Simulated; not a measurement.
Geometry optimisation: input, command and trajectory.

```yaml
crystal:
  lattice:
    - [-3.05336604, -3.05336604, 3.05336604]
    - [-3.05336604, 3.05336604, -3.05336604]
    - [1.52668302, -4.58004906, -4.58004906]
  atoms:
    - { symbol: Ti, position: [0.1749891581, 0.6686276176, 0.6671056236] }
    - { symbol: Ti, position: [0.837289136, 0.8359761933, 0.3358758807] }
    - { symbol: Ti, position: [0.3368943328, 0.327829604, 0.3295198048] }
    - { symbol: Ti, position: [0.5039893694, 0.507989915, 0.0053708512] }
    - { symbol: V, position: [0.6644353427, 0.1663044972, 0.6658031238] }
    - { symbol: V, position: [0.3299739936, 0.8381959662, 0.3301113754] }
    - { symbol: V, position: [0.8351497515, 0.336918693, 0.3323994343] }
    - { symbol: V, position: [0.999216904, 0.000980349, 0.0028445175] }
    - { symbol: Cr, position: [0.6576893373, 0.6583588516, 0.6654076514], spin: 3.0 }
    - { symbol: Cr, position: [0.1630514533, 0.1651865699, 0.6599095228], spin: -3.0 }
    - { symbol: Cr, position: [0.9935455339, 0.509674646, 0.0014039326], spin: -3.0 }
    - { symbol: Cr, position: [0.4973119925, 0.9959718332, 0.0035980374], spin: -3.0 }
  symmetry: { detect: false }
basis:
  ecutwfc: 420
kpoints:
  mp_grid: { grid: [3, 3, 2], shift: [0.0, 0.0, 0.5] }
hamiltonian:
  xc: pbe
scf:
  occupations: { method: gaussian, width: 0.1 }
  lower_state_search: "off"
output:
  forces: true
  stress: true
  eigenvalues: true
  populations: true
magnetization:
  spin_polarized: true
relax:
  adjacent_minimum: "off"
  f_tol: 0.04
  max_steps: 50
  cell: { stress_tol: 0.3 }
```

```bash
dft run input.yaml --threads 4 --pin off --max-ram 9216MiB --backend cpu --events-out ev --progress --plain --runs-dir out
```

The calculation used DFT PBE, scalar-relativistic, plane waves, PAW.

Of 8 frames 8 are shown, positions in Å and forces in eV/Å; the SCF threshold varies from step to step. Steps run on the plane waves of an earlier cell, with a Pulay correction in the pressure. The basis is chosen afresh for the last frame, the zero of the energies, and can be on the way; energy and pressure step there, also at an unchanged geometry. The mark taken_back stands on steps that the optimiser undid.

```xyz
12
Lattice="-3.0534 -3.0534 3.0534 -3.0534 3.0534 -3.0534 1.5267 -4.5800 -4.5800" Properties=species:S:1:pos:R:3:forces:R:3 pbc="T T T" step=1 free_energy_over_end_meV_per_atom=89.94 pressure_GPa=-3.40
Ti   -1.5574   -1.5481   -4.5626    0.2970   -0.1280   -0.5760
Ti   -4.5963   -1.5423   -1.5343   -0.3030   -0.5170   -0.7840
Ti   -1.5266   -1.5369   -1.4815    0.3630   -0.5450   -0.9450
Ti   -3.0817   -0.0124   -0.0368    0.2270    0.9140    1.0020
V    -1.5201   -4.5704   -1.5284   -0.0190   -0.3100   -0.3340
V    -3.0629    0.0399   -3.0637   -0.1510    0.4500    0.8280
V    -3.0713   -3.0437   -0.0011    0.3100    0.5190    0.7300
V    -3.0496   -3.0610    3.0350    0.0540    0.9800    1.0180
Cr   -3.0025   -3.0456   -3.0496   -0.5660   -0.3520   -0.0460
Cr    0.0052   -3.0159   -3.0289    0.1130   -0.3760   -0.2360
Cr   -4.5877   -1.4839    1.4710    0.0940   -0.5200   -0.1620
Cr   -4.5540    1.5061   -1.5391   -0.4200   -0.1130   -0.4950
12
Lattice="-3.0245 -3.0191 3.0023 -3.0304 3.0173 -3.0100 1.5065 -4.5385 -4.5189" Properties=species:S:1:pos:R:3:forces:R:3 pbc="T T T" step=2 free_energy_over_end_meV_per_atom=35.73 pressure_GPa=1.26
Ti   -1.5255   -1.5584   -4.5411    0.0280   -0.0160   -0.2160
Ti   -4.6016   -1.5626   -1.5493    0.0550   -0.2120   -0.3890
Ti   -1.4600   -1.5428   -1.5438   -0.0310   -0.3400   -0.4130
Ti   -3.0447    0.0557    0.0236    0.1210    0.2150    0.3010
V    -1.5244   -4.5462   -1.5521    0.0650   -0.2340   -0.1140
V    -3.0632    0.0457   -2.9583   -0.1570    0.4760    0.6450
V    -2.9993   -2.9616    0.0137    0.1660    0.5730    0.6330
V    -3.0106   -2.9616    3.0813   -0.1050    0.3780    0.1720
Cr   -3.0418   -3.0271   -3.0177   -0.2930   -0.2210   -0.1680
Cr    0.0124   -3.0398   -3.0292    0.1700   -0.1710   -0.1610
Cr   -4.5246   -1.5231    1.4417    0.0990   -0.2220   -0.0450
Cr   -4.5621    1.4963   -1.5413   -0.1180   -0.2260   -0.2450
12
Lattice="-3.0198 -3.0506 3.0260 -3.0315 3.0389 -3.0495 1.4864 -4.4985 -4.4850" Properties=species:S:1:pos:R:3:forces:R:3 pbc="T T T" step=3 free_energy_over_end_meV_per_atom=11.49 pressure_GPa=1.90
Ti   -1.5321   -1.5198   -4.5604   -0.0530    0.0770   -0.0110
Ti   -4.6122   -1.6062   -1.5961    0.3010    0.0830    0.0430
Ti   -1.4528   -1.5947   -1.6406   -0.2820   -0.0040    0.1330
Ti   -3.0153    0.0767    0.0573   -0.2050   -0.1610   -0.1790
V    -1.5311   -4.5504   -1.5310   -0.0720   -0.2460    0.0270
V    -3.1023    0.1571   -2.8593    0.0480    0.0740    0.1970
V    -2.9535   -2.8677    0.1376   -0.2080    0.1790    0.0250
V    -3.0250   -2.9523    3.1304    0.0020   -0.0110   -0.2590
Cr   -3.1237   -3.0551   -3.0606    0.3320    0.0140   -0.0710
Cr    0.0311   -3.0686   -3.0729   -0.0910   -0.0010    0.0310
Cr   -4.4956   -1.5702    1.4619   -0.0180    0.0580   -0.0270
Cr   -4.5875    1.4951   -1.5746    0.2450   -0.0640    0.0910
12
Lattice="-3.0494 -3.2051 3.1848 -3.0420 3.1637 -3.2188 1.4663 -4.2716 -4.2995" Properties=species:S:1:pos:R:3:forces:R:3 pbc="T T T" step=4 free_energy_over_end_meV_per_atom=15.77 pressure_GPa=0.89 taken_back
Ti   -1.5517   -1.2871   -4.5381   -0.0660    0.0550    0.2150
Ti   -4.6071   -1.5441   -1.5784   -0.0090    0.1800    0.0060
Ti   -1.5097   -1.5899   -1.5870   -0.0900    0.2640    0.4530
Ti   -3.0631    0.0988    0.0848    0.1600   -0.7410   -0.6900
V    -1.5631   -4.5851   -1.3511    0.0170    0.6310    0.1150
V    -3.0576    0.3250   -2.8549   -0.1560   -0.3290   -0.5280
V    -3.0713   -2.8606    0.3009    0.2080   -0.4270   -0.2410
V    -3.0653   -3.0751    3.2667    0.0300   -0.5820   -0.1670
Cr   -3.1196   -2.9546   -2.9850   -0.3420    0.4210    0.4470
Cr   -0.0018   -2.9311   -2.9478    0.2660    0.2660    0.1610
Cr   -4.5389   -1.6290    1.5606    0.1190    0.1690    0.1390
Cr   -4.6010    1.5547   -1.6445   -0.1360    0.0920    0.0880
12
Lattice="-3.0326 -3.1275 3.1012 -3.0378 3.1014 -3.1324 1.4746 -4.4327 -4.4349" Properties=species:S:1:pos:R:3:forces:R:3 pbc="T T T" step=5 free_energy_over_end_meV_per_atom=1.50 pressure_GPa=-0.97
Ti   -1.5481   -1.4362   -4.5716   -0.0100    0.0580    0.0540
Ti   -4.6031   -1.5857   -1.6008    0.0740    0.0060   -0.0580
Ti   -1.4944   -1.5945   -1.6053   -0.0510   -0.0450    0.0330
Ti   -3.0414    0.0614    0.0444    0.0040   -0.0240   -0.0120
V    -1.5510   -4.5759   -1.4678    0.0020   -0.0740   -0.0010
V    -3.0861    0.2152   -2.8908    0.0080    0.0760    0.0590
V    -3.0142   -2.8940    0.1949   -0.0120    0.1190    0.1280
V    -3.0368   -3.0316    3.1845   -0.0150    0.1120    0.0760
Cr   -3.1114   -3.0232   -3.0375   -0.0390   -0.0040   -0.0730
Cr    0.0122   -3.0189   -3.0292    0.0470   -0.0550   -0.0830
Cr   -4.5145   -1.5936    1.5064    0.0350   -0.0870   -0.0560
Cr   -4.5861    1.5225   -1.6079   -0.0430   -0.0820   -0.0650
12
Lattice="-3.0340 -3.1645 3.1162 -3.0382 3.1134 -3.1716 1.4382 -4.3424 -4.3488" Properties=species:S:1:pos:R:3:forces:R:3 pbc="T T T" step=6 free_energy_over_end_meV_per_atom=0.43 pressure_GPa=0.66
Ti   -1.5744   -1.3629   -4.5260   -0.0100   -0.0440   -0.0310
Ti   -4.6029   -1.5701   -1.5974    0.0190    0.0140    0.0040
Ti   -1.5085   -1.5770   -1.5751   -0.0250   -0.0040    0.0110
Ti   -3.0460    0.0465    0.0287   -0.0020   -0.0020    0.0050
V    -1.5770   -4.5426   -1.4078   -0.0010    0.0020    0.0000
V    -3.0924    0.2439   -2.8950   -0.0060   -0.0570   -0.0820
V    -3.0271   -2.9004    0.2208   -0.0340   -0.0240   -0.0020
V    -3.0409   -3.0624    3.2065   -0.0150   -0.0560   -0.0640
Cr   -3.1443   -2.9738   -3.0026    0.0240    0.0190    0.0170
Cr   -0.0090   -2.9617   -2.9783    0.0260    0.0330    0.0270
Cr   -4.5121   -1.6343    1.4975    0.0040    0.0820    0.0950
Cr   -4.5978    1.5143   -1.6378    0.0200    0.0370    0.0190
12
Lattice="-3.0312 -3.1543 3.1105 -3.0356 3.1093 -3.1599 1.4458 -4.3773 -4.3813" Properties=species:S:1:pos:R:3:forces:R:3 pbc="T T T" step=7 free_energy_over_end_meV_per_atom=-0.09 pressure_GPa=0.05
Ti   -1.5658   -1.3901   -4.5445   -0.0080    0.0020   -0.0010
Ti   -4.5943   -1.5765   -1.6072    0.0110   -0.0050    0.0000
Ti   -1.5117   -1.5934   -1.5845    0.0010    0.0090    0.0130
Ti   -3.0414    0.0496    0.0330    0.0000   -0.0080    0.0010
V    -1.5686   -4.5633   -1.4324    0.0110    0.0080    0.0020
V    -3.0849    0.2321   -2.9017    0.0050    0.0000   -0.0070
V    -3.0320   -2.8973    0.2221    0.0040    0.0000   -0.0070
V    -3.0377   -3.0538    3.1960   -0.0230    0.0010    0.0050
Cr   -3.1325   -2.9934   -3.0254   -0.0090   -0.0020    0.0050
Cr   -0.0005   -2.9841   -2.9985    0.0140   -0.0060   -0.0070
Cr   -4.5085   -1.6182    1.5085    0.0010    0.0030   -0.0080
Cr   -4.5886    1.5152   -1.6322   -0.0070   -0.0010    0.0050
12
Lattice="-3.0312 -3.1543 3.1105 -3.0356 3.1093 -3.1599 1.4458 -4.3773 -4.3813" Properties=species:S:1:pos:R:3:forces:R:3 pbc="T T T" step=8 free_energy_over_end_meV_per_atom=0.00 pressure_GPa=0.06
Ti   -1.5658   -1.3901   -4.5445   -0.0080    0.0020   -0.0010
Ti   -4.5943   -1.5765   -1.6072    0.0110   -0.0050    0.0000
Ti   -1.5117   -1.5934   -1.5845    0.0010    0.0090    0.0130
Ti   -3.0414    0.0496    0.0330    0.0000   -0.0080    0.0010
V    -1.5686   -4.5633   -1.4324    0.0110    0.0080    0.0020
V    -3.0849    0.2321   -2.9017    0.0050    0.0000   -0.0080
V    -3.0320   -2.8973    0.2221    0.0040   -0.0010   -0.0070
V    -3.0377   -3.0538    3.1960   -0.0230    0.0010    0.0050
Cr   -3.1325   -2.9934   -3.0254   -0.0090   -0.0020    0.0050
Cr   -0.0005   -2.9841   -2.9985    0.0140   -0.0060   -0.0070
Cr   -4.5085   -1.6182    1.5085    0.0010    0.0030   -0.0080
Cr   -4.5886    1.5152   -1.6322   -0.0070   -0.0010    0.0050
```

Time: 2.5 min on 4 threads of Intel(R) Xeon(R) 6975P-C (Granite Rapids), on a shared host, peak memory 0.91 GiB.

The k mesh is coarse.